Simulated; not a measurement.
HfSSe as a Janus 2H monolayer was relaxed with 5 functionals, cell and atoms free, the symmetry of the start kept (meshes: PBE 12×12×1, r2SCAN 12×12×1, PBEsol 12×12×1, LDA 12×12×1, HSE06 6×6×1). These are computed values for a spin-unpolarised cell that may be hypothetical; none is a measurement.

The LDA result:
```
CELL_PARAMETERS angstrom
3.51852 0.00000 0.00000
-1.75926 3.04713 0.00000
0.00000 0.00000 31.12699
ATOMIC_POSITIONS crystal
Hf 0.33333 0.66667 0.29162
S 0.66667 0.33333 0.33947
Se 0.66667 0.33333 0.23632
```
Periodic in the plane only; c spans the vacuum.

In-plane lattice: a = 3.519 Å, b = 3.519 Å, γ = 120.0°; thickness between the outer nuclei 3.21 Å. Hf is surrounded by 3 S at 2.52 Å and 3 Se at 2.66 Å; S is surrounded by 3 Hf at 2.52 Å; Se is surrounded by 3 Hf at 2.66 Å.

**Question.** How does the cell change with PBEsol?

**Answer.** a = 3.553 Å; the area differs by +2.0 % from LDA's. Hf is surrounded by 3 S at 2.54 Å and 3 Se at 2.68 Å; S is surrounded by 3 Hf at 2.54 Å; Se is surrounded by 3 Hf at 2.68 Å.

**Question.** How does the cell change with r2SCAN?

**Answer.** a = 3.605 Å; the area differs by +5.0 % from LDA's. Hf has 3 S at 2.56 Å and 3 Se at 2.70 Å; S has 3 Hf at 2.56 Å; Se has 3 Hf at 2.70 Å.

**Question.** Held at the r2SCAN cell, what mean stress do LDA and PBE find, and does its sign point to their own minimum?

**Answer.** Yes. LDA -3.21 N/m, and its relaxed area is -4.7 % from r2SCAN's; PBE +0.45 N/m, and its relaxed area is +0.3 % from r2SCAN's. Compression counts positive, so a positive stress asks for a larger cell.

Run times: 7 timed runs behind this (inputs of 3 atoms) took 8 s to 2.6 min of wall time each (median 52 s), on 2 threads of AMD EPYC 7R13 (Zen 3), plus one NVIDIA H100 GPU for 5 of the runs. Of these: LDA single point, 8 s on 2 threads; HSE06 relaxation, 2.6 min on one NVIDIA H100 GPU, with 2 threads. This isn't a like-for-like benchmark. The hosts were shared, so the times are rough. The program was a development build.
